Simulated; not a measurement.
# Rh: LDA, GGA and meta-GGA on one cell

How much do pressure and electronic structure of Rh hang on the functional? The cell is held and solved under LDA, PBEsol, r²SCAN. Some runs scale the volume too.

Method: DFT, scalar-relativistic, functionals as named in each step.

1 further run of the same task is left out (set aside as unsound or not needed).

## (1) The structure to begin with

The structure is cubic, space group Im-3m (No. 229). Conventional cell: a = 3.070 Å, b = 3.070 Å, c = 3.070 Å, α = 90.00°, β = 90.00°, γ = 90.00°. Around Rh (site symmetry m-3m) lie 8 Rh at 2.66 Å.

Coordinates:

```cif
data_structure
_symmetry_space_group_name_H-M 'Im-3m'
_symmetry_Int_Tables_number 229
_cell_length_a 3.0705
_cell_length_b 3.0705
_cell_length_c 3.0705
_cell_angle_alpha 90.000
_cell_angle_beta 90.000
_cell_angle_gamma 90.000
_cell_volume 28.95
loop_
_atom_site_label
_atom_site_type_symbol
_atom_site_symmetry_multiplicity
_atom_site_Wyckoff_symbol
_atom_site_fract_x
_atom_site_fract_y
_atom_site_fract_z
_atom_site_occupancy
Rh1 Rh 2 a 0.00000 0.00000 0.00000 1
```

The file gives the conventional cell by its symmetry; the runs use the cell typed in the input.

## (2) LDA, LAPW

input.yaml reads:

```yaml
crystal:
  lattice:
    - [-1.5352276116, 1.5352276116, 1.5352276116]
    - [1.5352276116, -1.5352276116, 1.5352276116]
    - [1.5352276116, 1.5352276116, -1.5352276116]
  atoms:
    - { symbol: Rh, position: [0.0, 0.0, 0.0] }
kpoints:
  mp_grid: { grid: [16, 16, 16] }
  band_path:
    path:
      - [0.0, 0.0, 0.0]
      - [0.5, -0.5, 0.5]
      - [0.0, 0.0, 0.5]
      - [0.0, 0.0, 0.0]
      - [0.25, 0.25, 0.25]
      - [0.5, -0.5, 0.5]
      - [0.25, 0.25, 0.25]
      - [0.0, 0.0, 0.5]
    npoints: 5
scf:
  occupations: { method: fermi_dirac, width: 0.05 }
hamiltonian:
  xc: lda
  pseudopotentials: { kind: all_electron, lapw: { basis_error: 0.0005 } }
output:
  forces: true
  stress: true
  eigenvalues: true
```

Started as:

```bash
> dft run input.yaml --threads 1 --pin off --max-ram 2048MiB --backend cpu --events-out ev --progress --plain --runs-dir out
```

The log of the run, shortened:

```text
LAPW: plane waves up to 8.931 Å⁻¹, error target 5.0e-4 eV per atom; small_component_spin mean_spin; Rh in spheres of 1.330 Å, 27 of its electrons in bands, Dirac shells []
[...]
Pseudopotentials: kind: all_electron
Pseudopotential: Rh, LAPW, valence charge 27, Koelling and Harmon's equation, gaussian nucleus
Functional definition: SPW92
[...]
Crystal: 1 atoms, lattice volume = 14.474 Å³
Basis set: ecut = 303.88775235753843 eV, 177 PW (Γ), exchange–correlation at level 2
Bands: 18, of which v1, the nominal top of the filled ones, is band 14 counted from 1 (13 counted from 0)
Symmetry: 48 space group operations
Space group: Im-3m (ITA 229), of the structure as read, at distance tolerance 2.4e-5 Å
k-points: 145 of 4096
[...]
SCF iter   1: F=—  HF=-130063.214382 eV  |F-HF|=—  |Δ(HF+E_count)|=         —  Δρ=3.96e-2  dr2=1.35e-1  ethr=4.97e-4  ⟨swp⟩=2.8  Hψ=17033  notcnv=0
[...]
the basis was enlarged: its passes take 488.9 KiB over the memory plan, 1 of 1 planned eigensolver slots
[...]
SCF iter   7: F=-130062.754840 eV  HF=-130062.754840 eV  |F-HF|=2.78e-9  |Δ(HF+E_count)|=   1.31e-7  Δρ=2.41e-5  dr2=4.41e-8  ethr=8.13e-9  ⟨swp⟩=2.0  Hψ=7231  notcnv=0
[...]
NSCF: frozen V_eff on 36 k-points
SCF converged after 7 iterations
Free energy (F): -130062.754840 eV
[...]
E sigma→0 (E₀):  -130062.742844 eV
Entropy (-TS):   -0.023992 eV (-23.992 meV/atom)
Fermi energy:    22.544808 eV
[...]
--- Forces (eV/Å), atoms counted from 1 ---
  atom   1  Rh    -0.00000000    -0.00000000     0.00000000
[...]
--- Stress (GPa, compression-positive) ---
      -15.507316      -0.000000       0.000000
       -0.000000     -15.507316       0.000000
        0.000000       0.000000     -15.507316
  P = ⅓ Tr σ = -15.5073 GPa (-155.073 kbar)
--- Band table (eV; the first three rows and the last of 145) ---
  k-point 0: bands = ["-274.0900", "-274.0900", "-274.0900", "-274.0601", "-274.0601", "-55.7030", "-23.2900", "-23.2900", "-23.2900", "15.0365", "19.7700", "19.7700", "19.7700", "22.1412", "22.1412", "40.7136", "40.7136", "40.7136"]
[...]
```

It took 18 s on 1 thread of AMD EPYC 7R43 (Zen 3), shared host; peak memory 0.39 GiB.

This run gives: pressure -15.51 GPa; no gap.

## (3) LDA, PAW

input.yaml, as its differences from that of step 2:

```diff
@@ -24,3 +24,3 @@
   xc: lda
-  pseudopotentials: { kind: all_electron, lapw: { basis_error: 0.0005 } }
+  pseudopotentials: { kind: paw }
 output:
@@ -29 +29,2 @@
   eigenvalues: true
+  efg: { contact_densities: true }
```

Started as:

```bash
> dft run input.yaml --threads 1 --pin off --max-ram 2048MiB --backend cpu --events-out ev --progress --plain --runs-dir out
```

The log of the run, shortened:

```text
Rh: output.efg is read without spin–orbit coupling, which moves field gradients at and beside such atoms by some per cent and up to a factor of two; PAW files take it under magnetization.noncollinear and magnetization.spin_orbit
[...]
Pseudopotentials: kind: paw
Pseudopotential: Rh, paw, valence charge 17, recommended cutoff 420 eV (normal)
[... 1 set-up line as earlier in the session ...]
[...]
Crystal: 1 atoms, lattice volume = 14.474 Å³
Basis set: ecut = 420 eV, 321 PW (Γ)
Bands: 13, of which v1, the nominal top of the filled ones, is band 9 counted from 1 (8 counted from 0)
[... 2 set-up lines as earlier in the session ...]
k-points: 145 of 4096
[...]
SCF iter   1: F=—  HF=-6278.210233 eV  |F-HF|=—  |Δ(HF+E_count)|=         —  Δρ=1.25e-2  dr2=1.26e-2  ethr=1.77e-3  ⟨swp⟩=5.0  Hψ=10264  notcnv=0
[...]
NSCF: frozen V_eff on 36 k-points
SCF converged after 6 iterations
Free energy (F): -6278.206617 eV
[...]
E sigma→0 (E₀):  -6278.194632 eV
Entropy (-TS):   -0.023970 eV (-23.970 meV/atom)
Fermi energy:    20.458652 eV
[...]
--- Forces (eV/Å), atoms counted from 1 ---
  atom   1  Rh     0.00000000    -0.00000000     0.00000000
[...]
--- Stress (GPa, compression-positive) ---
      -15.518882       0.000000      -0.000000
       -0.000000     -15.518882       0.000000
        0.000000      -0.000000     -15.518882
  P = ⅓ Tr σ = -15.5189 GPa (-155.189 kbar)
--- PAW observables at the nuclei: V_zz in 10²¹ V/m², potentials from the cell's mean, atoms counted from 1 ---
  atom   1  Rh V_zz =    +0.000000   η = 0.0000   by run symmetry: forbidden
            electrostatic potential = -7028.383609 V   contact ρ = 786607.902066 e/Å³
--- Band table (eV; the first three rows and the last of 145) ---
  k-point 0: bands = ["-57.8032", "-25.3935", "-25.3935", "-25.3935", "12.9514", "17.6854", "17.6854", "17.6854", "20.0542", "20.0542", "38.6441", "38.6441", "38.6441"]
[...]
```

It took 3.9 s on 1 thread of AMD EPYC 7R43 (Zen 3), shared host; peak memory 0.4 GiB.

Result: pressure -15.52 GPa; no gap.

## (4) PBEsol, LAPW

input.yaml, as its differences from that of step 3:

```diff
@@ -23,4 +23,4 @@
 hamiltonian:
-  xc: lda
-  pseudopotentials: { kind: paw }
+  xc: pbesol
+  pseudopotentials: { kind: all_electron, lapw: { basis_error: 0.0005 } }
 output:
@@ -29,2 +29 @@
   eigenvalues: true
-  efg: { contact_densities: true }
```

Started as:

```bash
> dft run input.yaml --threads 1 --pin off --max-ram 2048MiB --backend cpu --events-out ev --progress --plain --runs-dir out
```

The log of the run, shortened:

```text
LAPW: plane waves up to 8.936 Å⁻¹, error target 5.0e-4 eV per atom; small_component_spin mean_spin; Rh in spheres of 1.330 Å, 27 of its electrons in bands, Dirac shells []
[...]
[... 2 set-up lines as earlier in the session ...]
Functional definition: PBEsol
[...]
Crystal: 1 atoms, lattice volume = 14.474 Å³
Basis set: ecut = 304.2256973785066 eV, 177 PW (Γ), exchange–correlation at level 2
Bands: 18, of which v1, the nominal top of the filled ones, is band 14 counted from 1 (13 counted from 0)
[... 2 set-up lines as earlier in the session ...]
k-points: 145 of 4096
[...]
SCF iter   1: F=—  HF=-130123.227404 eV  |F-HF|=—  |Δ(HF+E_count)|=         —  Δρ=4.10e-2  dr2=1.45e-1  ethr=5.36e-4  ⟨swp⟩=2.8  Hψ=16995  notcnv=0
[...]
SCF iter   7: F=-130122.770626 eV  HF=-130122.770626 eV  |F-HF|=5.20e-9  |Δ(HF+E_count)|=   2.92e-7  Δρ=2.41e-5  dr2=4.41e-8  ethr=9.28e-9  ⟨swp⟩=2.0  Hψ=7231  notcnv=0
[...]
NSCF: frozen V_eff on 36 k-points
SCF converged after 7 iterations
Free energy (F): -130122.770626 eV
[...]
E sigma→0 (E₀):  -130122.758713 eV
Entropy (-TS):   -0.023825 eV (-23.825 meV/atom)
Fermi energy:    22.716214 eV
[...]
--- Forces (eV/Å), atoms counted from 1 ---
  atom   1  Rh    -0.00000000    -0.00000000    -0.00000000
[...]
--- Stress (GPa, compression-positive) ---
       -9.921070      -0.000000      -0.000000
       -0.000000      -9.921070       0.000000
       -0.000000       0.000000      -9.921070
  P = ⅓ Tr σ = -9.9211 GPa (-99.211 kbar)
--- Band table (eV; the first three rows and the last of 145) ---
  k-point 0: bands = ["-273.7702", "-273.7702", "-273.7702", "-273.7422", "-273.7422", "-55.6282", "-23.1749", "-23.1749", "-23.1749", "15.2158", "19.9557", "19.9557", "19.9557", "22.3087", "22.3087", "40.8469", "40.8469", "40.8469"]
[...]
```

It took 18 s on 1 thread of AMD EPYC 7R43 (Zen 3), shared host; peak memory 0.39 GiB.

In short: pressure -9.92 GPa; no gap.

## (5) PBEsol, PAW

input.yaml, as its differences from that of step 4:

```diff
@@ -24,3 +24,3 @@
   xc: pbesol
-  pseudopotentials: { kind: all_electron, lapw: { basis_error: 0.0005 } }
+  pseudopotentials: { kind: paw }
 output:
@@ -29 +29,2 @@
   eigenvalues: true
+  efg: { contact_densities: true }
```

Started as:

```bash
> dft run input.yaml --threads 1 --pin off --max-ram 2048MiB --backend cpu --events-out ev --progress --plain --runs-dir out
```

The log of the run, shortened:

```text
Rh: output.efg is read without spin–orbit coupling, which moves field gradients at and beside such atoms by some per cent and up to a factor of two; PAW files take it under magnetization.noncollinear and magnetization.spin_orbit
[...]
[... 3 set-up lines as earlier in the session ...]
[...]
Crystal: 1 atoms, lattice volume = 14.474 Å³
Basis set: ecut = 420 eV, 321 PW (Γ), exchange–correlation on 36×36×36 points (8 copies of the dense FFT grid, shifted against one another)
Bands: 13, of which v1, the nominal top of the filled ones, is band 9 counted from 1 (8 counted from 0)
[... 2 set-up lines as earlier in the session ...]
k-points: 145 of 4096
[...]
NSCF: frozen V_eff on 36 k-points
SCF converged after 6 iterations
Free energy (F): -6338.346004 eV
[...]
E sigma→0 (E₀):  -6338.334109 eV
Entropy (-TS):   -0.023790 eV (-23.790 meV/atom)
Fermi energy:    20.636819 eV
[...]
--- Forces (eV/Å), atoms counted from 1 ---
  atom   1  Rh     0.00000000    -0.00000000    -0.00000000
[...]
--- Stress (GPa, compression-positive) ---
       -9.892937       0.000000      -0.000000
       -0.000000      -9.892937      -0.000000
       -0.000000       0.000000      -9.892937
  P = ⅓ Tr σ = -9.8929 GPa (-98.929 kbar)
--- PAW observables at the nuclei: V_zz in 10²¹ V/m², potentials from the cell's mean, atoms counted from 1 ---
  atom   1  Rh V_zz =    -0.000000   η = 0.0000   by run symmetry: forbidden
            electrostatic potential = -7028.208432 V   contact ρ = 788672.981880 e/Å³
--- Band table (eV; the first three rows and the last of 145) ---
  k-point 0: bands = ["-57.7067", "-25.2588", "-25.2588", "-25.2588", "13.1340", "17.8760", "17.8760", "17.8760", "20.2282", "20.2282", "38.7780", "38.7780", "38.7780"]
[...]
```

Wall time 4 s (1 thread of AMD EPYC 7R43 (Zen 3), shared host); peak memory 0.41 GiB.

Read from it: pressure -9.89 GPa; no gap.

## (6) PBEsol, LAPW, volume × 1.04

input.yaml reads:

```yaml
crystal:
  lattice:
    - [-1.5554302917, 1.5554302917, 1.5554302917]
    - [1.5554302917, -1.5554302917, 1.5554302917]
    - [1.5554302917, 1.5554302917, -1.5554302917]
  atoms:
    - { symbol: Rh, position: [0.0, 0.0, 0.0] }
kpoints:
  mp_grid: { grid: [16, 16, 16] }
scf:
  occupations: { method: fermi_dirac, width: 0.05 }
hamiltonian:
  xc: pbesol
  pseudopotentials: { kind: all_electron, lapw: { basis_error: 0.0005 } }
output:
  forces: true
  stress: true
  eigenvalues: true
```

Started as:

```bash
> dft run input.yaml --threads 1 --pin off --max-ram 2048MiB --backend cpu --events-out ev --progress --plain --runs-dir out
```

The log of the run, shortened:

```text
LAPW: plane waves up to 8.810 Å⁻¹, error target 5.0e-4 eV per atom; small_component_spin mean_spin; Rh in spheres of 1.347 Å, 27 of its electrons in bands, Dirac shells []
[...]
[... 3 set-up lines as earlier in the session ...]
[...]
Crystal: 1 atoms, lattice volume = 15.053 Å³
Basis set: ecut = 295.7055749919456 eV, 177 PW (Γ), exchange–correlation at level 2
Bands: 18, of which v1, the nominal top of the filled ones, is band 14 counted from 1 (13 counted from 0)
[... 1 set-up line as earlier in the session ...]
Space group: Im-3m (ITA 229), of the structure as read, at distance tolerance 2.5e-5 Å
k-points: 145 of 4096
[...]
SCF iter   1: F=—  HF=-130123.183865 eV  |F-HF|=—  |Δ(HF+E_count)|=         —  Δρ=3.95e-2  dr2=1.44e-1  ethr=5.30e-4  ⟨swp⟩=2.8  Hψ=16966  notcnv=0
[...]
SCF iter   7: F=-130122.720355 eV  HF=-130122.720355 eV  |F-HF|=7.19e-9  |Δ(HF+E_count)|=   2.55e-7  Δρ=2.51e-5  dr2=5.12e-8  ethr=9.57e-9  ⟨swp⟩=2.0  Hψ=7232  notcnv=0
[...]
SCF converged after 7 iterations
Free energy (F): -130122.720355 eV
[...]
E sigma→0 (E₀):  -130122.707897 eV
Entropy (-TS):   -0.024916 eV (-24.916 meV/atom)
Fermi energy:    21.599159 eV
[...]
--- Forces (eV/Å), atoms counted from 1 ---
  atom   1  Rh    -0.00000000     0.00000000    -0.00000000
[...]
--- Stress (GPa, compression-positive) ---
      -17.569669       0.000000      -0.000000
        0.000000     -17.569669      -0.000000
       -0.000000      -0.000000     -17.569669
  P = ⅓ Tr σ = -17.5697 GPa (-175.697 kbar)
--- Band table (eV; the first three rows and the last of 145) ---
  k-point 0: bands = ["-274.8349", "-274.8349", "-274.8349", "-274.8068", "-274.8068", "-56.6546", "-24.2420", "-24.2420", "-24.2420", "14.3679", "18.9980", "18.9980", "18.9980", "21.2222", "21.2222", "39.6725", "39.6725", "39.6725"]
[...]
```

Run time: 16 s. Hardware: 1 thread of AMD EPYC 7R43 (Zen 3), shared host; peak memory 0.38 GiB.

Result: pressure -17.57 GPa; no gap.

[end of part 1 of 2]
